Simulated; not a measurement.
# Simulated XPS, UPS and emission spectra of CdSe

Aim: the valence spectrum of CdSe from He I to hard X-rays, and which orbitals make each feature.

Program: an electronic-structure code. Level of theory: DFT, PBEsol, plane-wave PAW, default files, scalar-relativistic, in the first sound run; inputs show where later runs differ. Results are calculated unless marked as measured.

Report form: the programs' logs are mostly left out.

The database entry behind the starting cell differs from later determinations by our own check (inner coordinate of an old entry), so it need not match the best structure at ambient conditions.

## Step 1: The structure

The structure is hexagonal, space group P6_3mc (No. 186). The conventional cell has a = 4.300 Å, b = 4.300 Å, c = 7.020 Å, α = 90.00°, β = 90.00°, γ = 120.00°. Cd has 4 Se at 2.61 to 2.70 Å nearest. Nearest to Se lie 4 Cd at 2.61 to 2.70 Å. Farther neighbours and most contacts between anions are not listed.

## Step 2: Self-consistent run, DOS and bands

The base run gives the projected DOS, from which the spectra are built. The DOS is taken on a denser mesh than the density.

Input file input.yaml:

```yaml
crystal:
  lattice:
    - [4.3, 0.0, 0.0]
    - [-2.15, 3.7239092363, 0.0]
    - [0.0, 0.0, 7.02]
  atoms:
    - { symbol: Cd, position: [0.6666666667, 0.3333333333, 0.5] }
    - { symbol: Cd, position: [0.3333333333, 0.6666666667, 0.0] }
    - { symbol: Se, position: [0.6666666667, 0.3333333333, 0.885] }
    - { symbol: Se, position: [0.3333333333, 0.6666666667, 0.385] }
kpoints:
  mp_grid: { grid: [6, 6, 4] }
  band_path:
    path:
      - [[0.0, 0.0, 0.0], [0.5, 0.0, 0.0], [0.333333, 0.333333, 0.0], [0.0, 0.0, 0.0], [0.0, 0.0, 0.5], [0.5, 0.0, 0.5], [0.333333, 0.333333, 0.5], [0.0, 0.0, 0.5]]
      - [[0.5, 0.0, 0.5], [0.5, 0.0, 0.0]]
      - [[0.333333, 0.333333, 0.5], [0.333333, 0.333333, 0.0]]
    npoints: 10
scf:
  occupations: { method: fermi_dirac, width: 0.02 }
  n_extra_bands: 12
hamiltonian:
  xc: pbesol
  pseudopotentials: { kind: paw }
output:
  forces: true
  stress: true
  dos:
    projected: true
    de: 0.05
    e_range: [-28, 12]
    nscf_kmesh: { grid: [12, 12, 6] }
  fatbands: true
  write_density: true
  write_potential: true
  elf: true
  volumetric_format: npy
```

On the command line:

```console
$ dft run input.yaml --threads 2 --pin off --max-ram 4096MiB --backend cpu --events-out ev --progress --plain --runs-dir out
```

Run time: 33 s. Hardware: 2 threads of Arm Neoverse V2, shared host; peak memory 0.55 GiB; 66 s of CPU time.

Numbers from this step:

| Item | Value |
| --- | --- |
| free energy | -27218.7930 eV |
| Fermi energy | 7.643 eV |
| gap by band count | 0.5768 eV |
| symmetry operations | 12 |
| pressure | 0.1617 GPa |
| zero of energy | Fermi level |
| share of occupied states in no projected shell | 0.0107 of the occupied states in the window |
| DOS at the Fermi level | 0 states/eV/cell |
| gap on the path | 0.577 eV |

The electronic bands at the labelled points (eV, zero at the Fermi level; v1 is the highest filled band, c1 the lowest empty one):

| point | v4 | v3 | v2 | v1 | c1 | c2 | c3 | c4 |
| --- | --- | --- | --- | --- | --- | --- | --- | --- |
| Γ | -1.03 | -0.31 | -0.30 | -0.30 | 0.28 | 1.72 | 5.51 | 5.51 |
| halfway | -2.50 | -1.66 | -0.75 | -0.73 | 2.23 | 3.06 | 4.81 | 5.50 |
| M | -2.90 | -2.18 | -1.56 | -1.14 | 2.84 | 2.91 | 4.40 | 5.77 |
| halfway | -2.99 | -2.47 | -1.73 | -1.64 | 3.57 | 3.88 | 4.25 | 5.74 |
| K | -3.41 | -2.12 | -2.12 | -2.11 | 3.96 | 4.45 | 4.45 | 6.64 |
| halfway | -2.82 | -2.02 | -1.07 | -0.87 | 2.68 | 3.71 | 4.74 | 5.12 |
| Γ | -1.03 | -0.31 | -0.30 | -0.30 | 0.28 | 1.72 | 5.51 | 5.51 |
| halfway | -0.93 | -0.93 | -0.41 | -0.41 | 1.34 | 1.82 | 5.30 | 5.59 |
| A | -0.68 | -0.68 | -0.68 | -0.68 | 1.94 | 1.94 | 5.41 | 5.41 |
| halfway | -1.67 | -1.67 | -1.23 | -1.23 | 3.00 | 3.00 | 4.58 | 4.58 |
| L | -1.70 | -1.70 | -1.61 | -1.61 | 2.58 | 2.58 | 4.40 | 4.40 |
| halfway | -2.35 | -2.35 | -1.43 | -1.43 | 3.11 | 3.11 | 4.85 | 4.85 |
| H | -2.82 | -2.82 | -1.37 | -1.37 | 3.41 | 3.41 | 5.49 | 5.49 |
| halfway | -1.69 | -1.69 | -1.53 | -1.53 | 3.39 | 3.39 | 4.57 | 4.57 |
| A | -0.68 | -0.68 | -0.68 | -0.68 | 1.94 | 1.94 | 5.41 | 5.41 |
| jump to L | -1.70 | -1.70 | -1.61 | -1.61 | 2.58 | 2.58 | 4.40 | 4.40 |
| halfway | -2.43 | -2.04 | -1.38 | -1.31 | 2.43 | 2.96 | 4.76 | 4.80 |
| M | -2.90 | -2.18 | -1.56 | -1.14 | 2.84 | 2.91 | 4.40 | 5.77 |
| jump to H | -2.82 | -2.82 | -1.37 | -1.37 | 3.41 | 3.41 | 5.49 | 5.49 |
| halfway | -3.25 | -2.34 | -1.75 | -1.75 | 3.95 | 3.95 | 4.42 | 6.01 |
| K | -3.41 | -2.12 | -2.12 | -2.11 | 3.96 | 4.45 | 4.45 | 6.64 |

Of the projections kept (Cd s, Cd d, Se s, Se p, not projected), the largest for each band there; the rest of the weight can lie on other orbitals:

| point | v4 | v3 | v2 | v1 | c1 | c2 | c3 | c4 |
| --- | --- | --- | --- | --- | --- | --- | --- | --- |
| Γ | Se p 0.91 | Se p 0.91 | Se p 0.92 | Se p 0.92 | Cd s 0.71 | Cd s 0.59 | not projected 0.99 | not projected 0.99 |
| M | Se p 0.90 | Se p 0.93 | Se p 0.89 | Se p 0.91 | Cd s 0.54 | not projected 0.52 | not projected 0.92 | not projected 0.55 |
| K | Se p 0.94 | Se p 0.91 | Se p 0.91 | Se p 0.90 | not projected 0.97 | Cd s 0.56 | Cd s 0.56 | not projected 0.99 |
| Γ | Se p 0.91 | Se p 0.91 | Se p 0.92 | Se p 0.92 | Cd s 0.71 | Cd s 0.59 | not projected 0.99 | not projected 0.99 |
| A | Se p 0.91 | Se p 0.91 | Se p 0.91 | Se p 0.91 | Cd s 0.54 | Cd s 0.54 | not projected 0.87 | not projected 0.87 |
| L | Se p 0.92 | Se p 0.92 | Se p 0.90 | Se p 0.90 | not projected 0.46 | not projected 0.46 | not projected 0.77 | not projected 0.77 |

The DOS has structure finer than the step of the table below, so its rows give means over 1 eV, whole bins alone (the curve runs from -14.4 to 9.53 eV). Peaks (eV: height): total -12.5: 20.2, -8.1: 48.6, -7.9: 41.0, 4.6: 6.33; Cd 4d -8.1: 46.0, -7.9: 40.2; Se 4p -8.1: 2.45, -4.4: 3.26, -1.4: 5.68, 3.1: 0.790; Se 4s -12.5: 17.9; Cd 5s -12.6: 0.913, -4.4: 1.77, 3.1: 1.38, 4.6: 0.538.

* holds the states left over by the projection beside any projected weight of its own. Table of DOS by E, zero at the Fermi level; means over each step; values in states/eV/cell:

| E (eV) | total | Cd 4d | Se 4p | Se 4s | Cd 5s | Cd 5p* |
| --- | --- | --- | --- | --- | --- | --- |
| -13 | 2.41 | 0.129 | 0.00317 | 2.03 | 0.240 | 0.00124 |
| -12 | 1.59 | 0.121 | 0.00135 | 1.41 | 0.0525 | 0.00101 |
| -11 | 0 | 0 | 0 | 0 | 0 | 0 |
| -10 | 0 | 0 | 0 | 0 | 0 | 0 |
| -9 | 0 | 0 | 0 | 0 | 0 | 0 |
| -8 | 18.5 | 17.8 | 0.520 | 0.0872 | 0.0632 | 0.0149 |
| -7 | 1.49 | 1.36 | 0.0116 | 0.104 | 0.0113 | 0.00340 |
| -6 | 0 | 0 | 0 | 0 | 0 | 0 |
| -5 | 0.360 | 0.00855 | 0.226 | 0.00228 | 0.120 | 0.00287 |
| -4 | 2.81 | 0.101 | 1.74 | 0.0874 | 0.854 | 0.0351 |
| -3 | 1.64 | 0.0727 | 1.30 | 0.0512 | 0.160 | 0.0570 |
| -2 | 3.69 | 0.160 | 3.26 | 0.0259 | 0.0837 | 0.163 |
| -1 | 3.38 | 0.176 | 3.05 | 0.00647 | 0.0192 | 0.127 |
| 0 | 0.113 | 0.00725 | 0.103 | 9.9e-5 | 2.7e-4 | 0.00215 |
| 1 | 0.0504 | 5.5e-4 | 0.0145 | 0.00776 | 0.0266 | 0.00106 |
| 2 | 0.506 | 0.00226 | 0.133 | 0.0474 | 0.258 | 0.0654 |
| 3 | 2.60 | 0.00608 | 0.602 | 0.0982 | 1.10 | 0.799 |
| 4 | 1.10 | 0.00235 | 0.248 | 0.0109 | 0.362 | 0.479 |
| 5 | 3.41 | 0.00709 | 0.308 | 0.0106 | 0.313 | 2.77 |
| 6 | 3.21 | 0.00407 | 0.123 | 0.00312 | 0.0952 | 2.98 |
| 7 | 2.97 | 0.00361 | 0.102 | 0.00328 | 0.0945 | 2.77 |
| 8 | 2.20 | 0.00194 | 0.0573 | 0.00121 | 0.0466 | 2.10 |
| 9 | 2.48 | 0.00189 | 0.0347 | 0.00104 | 0.0233 | 2.42 |

This run's widths, added to any smearing of the DOS itself: Gaussian 0.2 eV, Lorentzian 0.2 eV plus 0.08 an eV of depth. Intensity against binding energy, zero at the Fermi level; values in % of the maximum within 13 eV:

| binding energy (eV) | 60 eV | 400 eV | 1486.7 eV | 5414.7 eV |
| --- | --- | --- | --- | --- |
| -1 | 0.307 | 0.401 | 0.460 | 0.671 |
| 0 | 0.481 | 0.777 | 0.955 | 1.53 |
| 1 | 2.20 | 5.68 | 7.72 | 13.8 |
| 2 | 2.29 | 6.08 | 8.34 | 15.3 |
| 3 | 1.75 | 3.66 | 4.86 | 9.19 |
| 4 | 2.38 | 4.54 | 6.00 | 12.5 |
| 5 | 2.70 | 3.26 | 3.65 | 5.36 |
| 6 | 5.82 | 5.97 | 6.08 | 6.61 |
| 7 | 24.9 | 25.0 | 25.1 | 25.8 |
| 8 | 96.9 | 96.9 | 96.9 | 96.8 |
| 9 | 15.9 | 16.0 | 16.1 | 16.7 |
| 10 | 4.69 | 4.85 | 5.02 | 6.12 |
| 11 | 2.37 | 2.76 | 3.15 | 5.89 |
| 12 | 2.23 | 3.85 | 5.47 | 16.9 |
| 13 | 1.85 | 3.66 | 5.47 | 18.3 |
| 14 | 0.803 | 1.23 | 1.66 | 4.65 |

Maxima picked by a test of local sharpness, so broad peaks and shoulders can be missing; peaks within 0.45 eV of a curve's cut are left out. Valence peaks, by row:

| photon energy (eV) | binding energy (eV) | height (% of the maximum within 13 eV) | main shell | its share (%) |
| --- | --- | --- | --- | --- |
| 60 | 7.9 | 100 | Cd 4d | 99.89 |
| 400 | 12.5 | 5.337 | Se 4s | 60.59 |
| 400 | 7.9 | 100 | Cd 4d | 99.24 |
| 400 | 4.3 | 5.07 | Se 4p | 44.57 |
| 400 | 1.4 | 8.004 | Se 4p | 71.16 |
| 1487 | 12.5 | 8.058 | Se 4s | 72.94 |
| 1487 | 7.9 | 100 | Cd 4d | 98.78 |
| 1487 | 4.25 | 6.741 | Se 4p | 50.89 |
| 1487 | 1.4 | 11 | Se 4p | 78.2 |
| 5415 | 12.55 | 27.25 | Se 4s | 89.81 |
| 5415 | 7.9 | 100 | Cd 4d | 96.59 |
| 5415 | 4.25 | 14.15 | Se 4p | 47.87 |
| 5415 | 1.4 | 19.97 | Se 4p | 85.05 |

Shapes are the site's partial DOS without matrix elements, which overweights lines from ligand s bands. Table of intensity by emission energy less the core level's binding energy, zero at the Fermi level; read off at these points; values in % of the unpolarised maximum:

| emission energy less the core level's binding energy (eV) | Se K-beta valence | Se K-beta valence, E along x | Se K-beta valence, E along y | Se K-beta valence, E along z | Se L3-N1 |
| --- | --- | --- | --- | --- | --- |
| -14.00 | 2.10 | 2.12 | 2.12 | 2.06 | 34.7 |
| -13.50 | 2.34 | 2.36 | 2.36 | 2.29 | 55.9 |
| -13.00 | 2.62 | 2.65 | 2.65 | 2.56 | 85.0 |
| -12.50 | 2.94 | 2.98 | 2.98 | 2.87 | 99.7 |
| -12.00 | 3.34 | 3.39 | 3.39 | 3.24 | 81.2 |
| -11.50 | 3.83 | 3.90 | 3.90 | 3.70 | 52.4 |
| -11.00 | 4.47 | 4.55 | 4.55 | 4.30 | 32.7 |
| -10.50 | 5.31 | 5.42 | 5.42 | 5.08 | 21.5 |
| -10.00 | 6.44 | 6.60 | 6.60 | 6.12 | 15.2 |
| -9.50 | 8.00 | 8.22 | 8.22 | 7.55 | 11.6 |
| -9.00 | 10.0 | 10.3 | 10.3 | 9.41 | 9.73 |
| -8.50 | 12.3 | 12.6 | 12.6 | 11.5 | 9.34 |
| -8.00 | 14.1 | 14.5 | 14.5 | 13.3 | 10.3 |
| -7.50 | 15.2 | 15.5 | 15.5 | 14.5 | 10.9 |
| -7.00 | 16.2 | 16.6 | 16.6 | 15.6 | 8.80 |
| -6.50 | 18.3 | 18.7 | 18.7 | 17.6 | 6.17 |
| -6.00 | 22.3 | 22.7 | 22.7 | 21.4 | 4.67 |
| -5.50 | 28.8 | 29.4 | 29.4 | 27.5 | 4.08 |
| -5.00 | 38.1 | 38.9 | 38.9 | 36.5 | 4.26 |
| -4.50 | 48.7 | 49.5 | 49.5 | 47.0 | 5.27 |
| -4.00 | 58.3 | 59.0 | 59.0 | 57.0 | 6.26 |
| -3.50 | 67.3 | 67.6 | 67.6 | 66.5 | 6.13 |
| -3.00 | 77.9 | 78.0 | 78.0 | 77.7 | 5.31 |
| -2.50 | 89.7 | 89.5 | 89.5 | 90.2 | 4.39 |
| -2.00 | 98.5 | 97.5 | 97.5 | 101 | 3.50 |
| -1.78 | 99.9 | 98.4 | 98.4 | 103 | 3.13 |
| -1.68 | 99.9 | 98.1 | 98.1 | 103 | 2.96 |
| -1.50 | 98.5 | 96.3 | 96.3 | 103 | 2.68 |
| -1.00 | 86.6 | 84.0 | 84.0 | 91.7 | 1.97 |
| -0.50 | 66.8 | 64.8 | 64.8 | 71.0 | 1.45 |
| 0.00 | 47.5 | 46.2 | 46.2 | 50.3 | 1.14 |
| 0.50 | 33.2 | 32.3 | 32.3 | 35.0 | 0.960 |
| 1.00 | 23.8 | 23.2 | 23.2 | 24.9 | 0.837 |

Sums over each group's atoms; left-over states aren't shared out by site. Site centres, by row:

| group | element | shell | occupied states | centre of occupied part (eV) | centre up to the window's top (eV) |
| --- | --- | --- | --- | --- | --- |
| Cd1 | Cd | 5s | 1.605 | -5.646 | -0.09981 |
| Cd1 | Cd | 4d | 19.96 | -7.794 | -7.775 |
| Se3 | Se | 4s | 3.803 | -11.86 | -11.18 |
| Se3 | Se | 4p | 10.21 | -2.565 | -1.633 |

The broadened DOS, unweighted empty DOS has structure finer than the step of the table below, so its rows give means over 0.5 eV, whole bins alone (the curve runs from -0.925 to 8.97 eV). Peaks (eV: height): 3.08: 2.86, 4.78: 4.08, 6.08: 3.95, 7.17: 3.30.

The broadened DOS, unweighted empty DOS by E, zero at the Fermi level; means over each step:

| E (eV) | broadened DOS, unweighted empty DOS (states/eV/cell) |
| --- | --- |
| 0.0 | 3.1e-4 |
| 0.5 | 0.00828 |
| 1.0 | 0.0492 |
| 1.5 | 0.150 |
| 2.0 | 0.490 |
| 2.5 | 1.58 |
| 3.0 | 2.68 |
| 3.5 | 2.03 |
| 4.0 | 1.09 |
| 4.5 | 2.86 |
| 5.0 | 3.30 |
| 5.5 | 2.17 |
| 6.0 | 3.56 |
| 6.5 | 3.06 |
| 7.0 | 3.11 |
| 7.5 | 2.95 |
| 8.0 | 2.15 |
| 8.5 | 1.72 |

Electrostatic potential energy in the ac plane at fractional y = 0.333, with atoms of Cd and Se within 0.2 Å of it. With pseudopotentials it is smooth inside the atoms' cores, unlike the true potential.

Ten even steps from '0' (-18 eV) to '9' (12 eV), each cell a mean:
```
88888872232268
88888852465247
99999852565337
99999862344258
99999985222479
99999998766899
99999998878899
99999987656789
99999974211368
99999851000147
99999840000037
89999851000037
88888863100258
98889986434588
99999998878899
99999999999999
99999999999999
99999999999999
99999999999999
99899999999999
98888999888899
88888987434689
```
Columns run along a (4.3 Å; values clipped at the 3rd and 97th percentile), rows up along c (7.0 Å). Atoms in or near the plane, at fractional coordinates: Cd at (0.67, 0.50), Se at (0.67, 0.88).

Valence density in the ac plane at fractional y = 0.333, with atoms of Cd and Se within 0.2 Å of it. It is the smooth field of the valence electrons, not physical close to the nuclei.

Ten steps, logarithmic in the rise over the least value, from '_' (0 e/Å³) to '@' (33 e/Å³), each cell a mean:
```
__________....::==**++--::..
__________..::==##@@%%++::..
__________..::==%%@@%%++::..
____________..--++##**==::..
____________..::--==--::..__
______________....::....____
________________........____
______________....::::..____
____________..::==++==--..__
____________..==##%%##++::..
__________..::++%%@@%%**--..
__________..::++##%%%%**--..
__......__....--++****==::..
__......______..::--::....__
__________________..________
____________________________
____________________________
____________________________
____________________________
____________________________
________________........____
____________....::::::....__
```
Columns run along a (4.3 Å), rows up along c (7.0 Å). Atoms in or near the plane, at fractional coordinates: Cd at (0.67, 0.50), Se at (0.67, 0.88).

ELF in the ac plane at fractional y = 0.333, with atoms of Cd and Se within 0.2 Å of it. It is the smooth field of the valence electrons, not physical close to the nuclei.

Ten even steps from '_' (0.02) to '@' (0.87), each cell a mean:
```
::......::++%%@@%%####%%%%**
--......--**%%%%++::==##%%##
==......--##%%%%==..--##%%%%
==..__..--**%%%%##++**%%%%##
--..____::++##%%@@%%@@%%%%**
..______..--**##%%%%%%%%**==
__________..::--======----::
__________........::::......
..............::======--::..
..::--::::..::==**##**++--..
::==++==--::::++##@@%%++--..
==******==::::==##%%##++::..
++######++--..--++++++==::::
++######**--::::------::..::
++**##**++--::....::......--
==++**++==--..............::
::------::..______________..
..........__________________
__......________......______
............::--==++==--::..
..........::==**########++--
::........--**%%%%%%%%%%##==
```
Columns run along a (4.3 Å), rows up along c (7.0 Å). Atoms in or near the plane, at fractional coordinates: Cd at (0.67, 0.50), Se at (0.67, 0.88).

Recipe: projected DOS times atomic cross section and asymmetry factor (unpolarised light, 54.7° from the beam), occupied states only, Fermi edge at 300 K, a Lorentzian width of 0.2 eV growing by 0.08 eV per eV of binding energy, and a resolution of 0.2 eV. Curves are cut 10 eV under the photon energy, above any shell that the free atom's threshold puts out of reach, or at the lower edge of the window: 14.4 eV at 60 eV, 14.4 eV at 400 eV, 14.4 eV at 1486.7 eV and 14.4 eV at 5414.7 eV. A star in tables and legends marks shells that hold the states left over by the projection (1.1 % of the filled ones), a stand-in for orbitals that the files don't project on. Matrix elements of the solid and inelastic losses aren't modelled, nor non-dipole terms, which matter above 3 keV.

How the area divides among the shells (%):

| shell | 60 eV | 400 eV | 1486.7 eV | 5414.7 eV |
| --- | --- | --- | --- | --- |
| Cd 5s | 0.1 | 0.5 | 0.9 | 3.4 |
| Cd 4d | 98.0 | 87.6 | 81.3 | 59.6 |
| Se 4s | 0.8 | 3.8 | 6.5 | 20.2 |
| Se 4p | 1.0 | 8.0 | 11.3 | 16.7 |

Cross sections used, in Mb an electron:

| shell | 60 eV | 400 eV | 1486.7 eV | 5414.7 eV |
| --- | --- | --- | --- | --- |
| Cd 5s | 0.029 | 0.0032 | 3.6e-4 | 3.2e-5 |
| Cd 4d | 2.1 | 0.043 | 0.0026 | 4.5e-5 |
| Se 4s | 0.091 | 0.0099 | 0.0011 | 8.1e-5 |
| Se 4p | 0.044 | 0.0076 | 6.9e-4 | 2.4e-5 |

At this level the gap is 0.58 eV on the path.

(Continued in part 2 of 3.)

[Logs are printed without paths, hosts, clocks, repeated set-up lines and the standing remarks that a program may print on its own settings, such as how far it seeks lower states.]

[Hosts, paths, dates, database ids (printed as entryN), source tags and the programs' standing remarks are cut or masked in the printed files.]

[Maps of the electrostatic potential energy from the program leave out the sawtooth potential of an applied field or a dipole correction, so their vacuum need not be flat; work functions include it.]

[Peak lists hold at most the 14 tallest peaks of each spectrum; further lines can be left out.]
